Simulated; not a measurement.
Computed with an electronic-structure code, DFT PBE, scalar-relativistic, plane waves, PAW. Settings: cutoff 420 eV, Γ-centred meshes spaced at most about 0.3 Å⁻¹, and about 0.25 Å⁻¹ or finer for metals (2π included), Gaussian smearing. No spin polarisation.

These are static total energies at zero pressure.

Two forms of Mg3ZnTe were relaxed alike.

A.

```xyz
5
Lattice="5.8865 0.0000 0.0000 0.0000 5.8865 0.0000 0.0000 0.0000 5.2908" Properties=species:S:1:pos:R:3 pbc="T T T"
Mg    0.0000    2.9433    0.0000
Mg    2.9433    0.0000    0.0000
Mg    0.0000    0.0000    0.0000
Zn    0.0000    0.0000    2.6454
Te    2.9433    2.9433    0.0000
```

B.

```xyz
5
Lattice="6.1409 0.0000 0.0000 -3.0704 5.3182 0.0000 0.0000 0.0000 5.6341" Properties=species:S:1:pos:R:3 pbc="T T T"
Mg    3.0704    0.0000    0.0000
Mg   -1.5352    2.6591    0.0000
Mg    1.5352    2.6591    0.0000
Zn    0.0000    0.0000    2.8171
Te    0.0000    0.0000    0.0000
```

Task: Which form is favoured at zero pressure, and by what margin per atom?

Result: A is lower, by 13 meV/atom. A has space group P4/mmm (No. 123), 36.7 Å³/atom and no gap on its mesh; B has space group P6/mmm (No. 191), 36.8 Å³/atom and no gap. Counting Mg or Zn atoms around Te (for each partner element, those within 1.25 times its shortest distance or 1.15 times the sum of covalent radii, where it is the nearest in units of that sum or under 1.3), A has Te 4 and B has Te 8. Even the lower one lies +0.29 eV/atom against the reference forms of the elements (uncorrected), so neither is stable at this level. In A, around Mg on a site of symmetry mmm lie 2 Mg at 2.94 Å and 2 Te at 2.94 Å; Zn has 2 Mg at 2.65 Å; Te has 4 Mg at 2.94 Å; 1 more site not described. In B, Mg has 2 Te at 3.07 Å and 4 Mg at 3.07 Å; around Zn lie 2 Te at 2.82 Å and 12 Mg at 4.17 Å; Te has 2 Zn at 2.82 Å and 6 Mg at 3.07 Å. Both come from invented guesses. The lowest form computed isn't among them: it has the antiperovskite type, space group Pm-3m (No. 221), 25.8 Å³/atom and lies 267 meV/atom below the best shown.

The k mesh leaves some 4 meV/atom of noise in the energy of each metallic cell. These runs have no spin–orbit coupling, which can matter for Te. Cells relaxed within their symmetry can be saddle points. Some candidate types were left out of the draw beforehand, so a known form may be missing.
